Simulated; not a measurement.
MgO across functionals

```yaml
crystal:
  lattice:
    - [0.00000, 2.12692, 2.12692]
    - [2.12692, 0.00000, 2.12692]
    - [2.12692, 2.12692, 0.00000]
  atoms:
    - { symbol: Mg, position: [0.00000, 0.00000, 0.00000] }
    - { symbol: O, position: [0.50000, 0.50000, 0.50000] }
```

Atom numbers follow the list: Mg1, O2.

The cell was built from the rocksalt type and relaxed in the same program, and has space group Fm-3m; it needn't be a known or the stable phase.

One fixed cell is solved with several functionals by all-electron LAPW, scalar-relativistically. A positive pressure means that the functional wants a larger cell.

The runs use a Γ-centred 16×16×16 k mesh, Fermi–Dirac smearing of 0.05 eV, basis error target 1 meV/atom, no spin polarisation.

Question: One of the runs gave P (GPa) = -5.50, gap over the k mesh and a high-symmetry path (eV) = 5.34, lowest level at Γ above −25 eV, from the valence-band top or, without a gap, the Fermi level (eV) = -18.05. Which setting was it?
A. r²SCAN
B. PBEsol
C. LDA
D. PBE

Answer: A. The full set:
```tsv
setting	P (GPa)	gap over the k mesh and a high-symmetry path (eV)	lowest level at Γ above −25 eV, from the valence-band top or, without a gap, the Fermi level (eV)
PBE	0.06	4.46	-17.10
LDA	-9.92	4.38	-16.85
PBEsol	-4.11	4.36	-17.04
r²SCAN	-5.50	5.34	-18.05
```

Cost: 4 timed runs behind this (inputs of 2 atoms) took 13 to 16 s of wall time each, on one thread (processor not recorded). The program was a development build.
